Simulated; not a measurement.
## Ga2S3 under strain: Electric field gradients

The cell is a structure deposited in the COD, relaxed with PBE at fixed cell and then changed (z compressed by 1 %, ions relaxed).

```xyz
10
Lattice="5.5535 -3.1975 0.0000 5.5535 3.1975 0.0000 -3.6339 0.0000 5.9473" Properties=species:S:1:pos:R:3 pbc="T T T"
Ga    5.5632   -0.6238    0.7354
Ga    3.7462    0.6238    3.7090
Ga    1.7982   -0.4334    0.6854
Ga   -0.0188    0.4334    3.6591
S     1.9035   -2.6592    5.8190
S     3.7205    2.6592    2.8453
S     1.9322   -0.6351    2.9988
S     0.1152    0.6351    5.9724
S     7.4889    0.5213    0.0671
S     5.6720   -0.5213    3.0408
```

Atom numbers follow the list; atoms alike are taken as one site, whose name carries the number of the first.

Computed with an electronic-structure code: DFT, PBE, plane waves and PAW, scalar-relativistic, 420 eV cutoff, Γ-centred 8×8×7 k-points, Fermi–Dirac smearing 0.02 eV.

V_zz is the principal component of the electric field gradient with the largest magnitude, η = (V_xx − V_yy)/V_zz and C_Q = eQV_zz/h. ν_Q = 3|C_Q|/[2I(2I − 1)].

Ga-71: I = 3/2, Q = 107.0 mb; S-33: I = 3/2, Q = -69.40 mb. Quadrupole moments are those of Pyykkö's year-2017 table.

Q: Which values are expected at the nuclei?

A: 

```
site  atoms (order as listed)                 first shell  C_Q (MHz)     η  ν_Q (MHz)
 Ga1                     1, 2          4 S at 2.21–2.34 Å      -14.0  0.36       7.01
 Ga3                     3, 4          4 S at 2.21–2.33 Å      -14.7  0.17       7.35
  S5                     5, 6  2 Ga at 2.21 Å, angle 105°       25.9  0.49       13.0
  S7                     7, 8         3 Ga at 2.32–2.33 Å       15.3  0.13       7.65
  S9                    9, 10         3 Ga at 2.31–2.34 Å       15.5  0.02       7.76
```

At Ga1 and Ga3 V_zz points along its shortest bond, to S (within 5°) in each case. At S7 and S9 V_zz stands upright on the plane through its three neighbours (within 2°) in each case. At S5 V_zz stands upright on the plane of its two bonds (within 1°).

The relaxation (3 steps) took 1.7 min of wall time (6.2 min of CPU time) and 1.6 GiB at its peak, on 4 threads of Intel Xeon Platinum 8488C (Sapphire Rapids) (x86_64; 16 cores open to the job, memory cap 8.0 GiB, no GPU), a shared host with a load of 0.6 a core.
